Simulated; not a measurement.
The elements of this relaxed trial crystal are hidden behind letters.

```
lattice vectors (Å)
   6.1735    0.0000    0.0000
   0.0000    6.1735    0.0000
   0.0000    0.0000    3.7458
fractional positions
X 0.0000 0.0000 0.0000
X 0.8949 0.6937 0.5000
X 0.1051 0.3063 0.5000
X 0.3063 0.8949 0.5000
X 0.6937 0.1051 0.5000
X 0.5000 0.5000 0.5000
Z 0.2005 0.5993 0.0000
Z 0.4007 0.2005 0.0000
Z 0.5993 0.7995 0.0000
Z 0.7995 0.4007 0.0000
```

Theory: DFT PBE, scalar-relativistic, plane waves, PAW. Settings of the last relaxation (10-atom cell): 420 eV, 6×6×8 k points, Gaussian smearing of 0.10 eV, no spin polarisation.

| Property | Result |
| --- | --- |
| Space group | P4/m (No. 83) |
| Conventional cell | a = 6.174 Å, c = 3.746 Å |
| Volume per atom | 14.28 Å³ |
| Density | 4.84 g/cm³ |
| Energy over the elements | −0.09 eV/atom |
| Gap on the 6×6×8 mesh of the 10-atom cell | 0 eV (a metal) |

Energies are uncorrected and count from the elements' standard states at the same level.

Task: X is a p-block element of period 3 and Z is a d-block element of period 4. Which elements are they?

Result: X = Al, Z = Cu, so the formula is Al3Cu2. Density times volume gives a mean mass of 4.84 × 14.28/1.6605 = 41.6 u per atom, and this set has 41.6 u. Al on a site of symmetry 4/m has 8 Al at 2.74 Å and 4 Cu at 2.77 Å; Al on a site of symmetry m has 6 Cu at 2.67–2.72 Å and 6 Al at 2.72–2.83 Å; Cu has 9 Al at 2.67–2.77 Å and 3 Cu at 2.75–2.76 Å; 1 more site not described. Other sets within the hints have nearly the same mass, so mass alone doesn't settle it; this one was computed.

Symmetry constrained the relaxation, so the result can be a saddle point. Another cell of the same search, in P-3m1, lies 73 meV/atom lower, so this cell isn't the stable form at this level.

Run times: 3 of the runs behind this (PBE cell relaxation; inputs of 5 to 10 atoms) took 27 s to 2.4 min of wall time each, on one thread of AMD EPYC 7R43 (Zen 3). Launch command: `dft run input.yaml --threads 1 --pin off --max-ram 2560MiB --backend cpu --events-out ev --progress --plain --runs-dir out`. The hosts were shared, so the times are rough. The program was a development build.
